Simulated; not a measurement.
## NaBeSb, a slab in vacuum

```
Sb Be Na
1.0
     4.14627    0.00000    0.00000
    -2.15346    3.55774    0.00000
     0.00000    0.00000   20.12078
Sb Be Na
2 2 2
Direct
  0.38166 0.69286 0.40168
  0.64541 0.30202 0.16909
  0.29422 0.68027 0.17564
  0.71221 0.36792 0.40549
  0.06582 0.04701 0.28834
  0.03432 0.05498 0.06095
```

The numbers come from plane-wave PAW DFT: PBE, no spin polarisation, 420 eV, 5×5×1 (shifted by 0.5, 0.5, 0 steps) k points, fermi-dirac occupations (width 0.1 eV). Nothing was relaxed.

(1) Which atom feels the largest force, and which way?

(2) Metal or insulator?

(3) Is it stable against the elements?

Origin: a slab in vacuum, so it need not be a known compound. Caveats: the exchange-correlation potential is rough where the density is thin; the k mesh is coarse if the cell is a metal; atoms or cell far from equilibrium; the gap is not wide against the smearing; stress is the mean over slab and vacuum.

Results:

(1) The largest is on Sb2: 1.83 eV/Å, components (-0.84, 1.62, -0.22). It makes 149° with the line to a nearest neighbour, Be3 at 2.22 Å, pointing away from it.

(2) Counting bands on this mesh leaves a gap of 0.15 eV, but it is narrow, so a finer mesh and a narrower smearing would have to settle it.

(3) 0.06 eV an atom against the elements' usual phases (free molecules for gases, crystals otherwise, with no correction for O₂ or N₂), so at this geometry it isn't bound against them. Relaxing would lower it.

Run time: the run behind this (6 atoms in its input) took 14 s on 2 threads (processor not recorded). The program was a development build.
